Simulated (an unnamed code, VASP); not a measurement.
## One calculation of CsH, two programs

INCAR

```
  ALGO = Normal
  EDIFF = 1E-6
  ENCUT = 520
  GGA = PE
  ISIF = 2
  ISMEAR = 0
  LASPH = True
  LCHARG = True
  LELF = True
  LREAL = False
  LVHAR = True
  LWAVE = False
  NBANDS = 12
  NELM = 100
  PREC = Accurate
  SIGMA = 0.05
```

KPOINTS

```
k-points
0
Gamma
  6 6 6
```

The input POSCAR:

```
CsH
1.0
    3.6874678644      0.0000000000      0.0000000000
    0.0000000000      3.6874678644      0.0000000000
    0.0000000000      0.0000000000      3.6874678644
Cs H
1 1
Direct
    0.0000000000      0.0000000000      0.0000000000
    0.5000000000      0.5000000000      0.5000000000
```

Input for the unnamed code:

```yaml
crystal:
  lattice:
    - [3.6874678644, 0.0, 0.0]
    - [0.0, 3.6874678644, 0.0]
    - [0.0, 0.0, 3.6874678644]
  atoms:
    - { symbol: Cs, position: [0.0, 0.0, 0.0] }
    - { symbol: H, position: [0.5, 0.5, 0.5] }
basis:
  ecutwfc: 420
kpoints:
  mp_grid: { grid: [6, 6, 6] }
hamiltonian:
  xc: pbe
scf:
  occupations: { method: gaussian, width: 0.05 }
output:
  forces: true
  stress: true
  eigenvalues: true
```

The cell comes from a database or a generator and needn't be the stable form of this composition.

Alike in both runs: task single point; functional PBE; k mesh 6 × 6 × 6; occupations gaussian, width 0.05 eV; no spin polarisation.

|  | VASP | unnamed code |
| --- | --- | --- |
| version | VASP 6.6.1 | unnamed code |
| potentials or method | VASP PAW PBE potentials, release 64 (Cs_sv, H) | scalar-relativistic, plane waves, PAW |
| plane-wave cutoff (eV) | 520 | 420 |
| valence electrons in the cell | 10 | 10 |

The unnamed code gave:

| Property | Result |
| --- | --- |
| gap on the k mesh at the Fermi level (eV) | 2.71 |
| least direct gap on the mesh (eV) | 2.71 |
| pressure (GPa) | 2.1 |

Q: What did VASP give for the same quantities?

A: gap on the k mesh at the Fermi level (eV): 2.66; least direct gap on the mesh (eV): 2.66; pressure (GPa): 2.2.

With one functional, cell and mesh, what is left measures potentials, basis and numerics.

Caveats: spin-orbit coupling is left out, which moves the levels of the heavy elements. A k mesh can miss the band edges. PBE gaps usually lie below the measured ones, often by a third to a half.
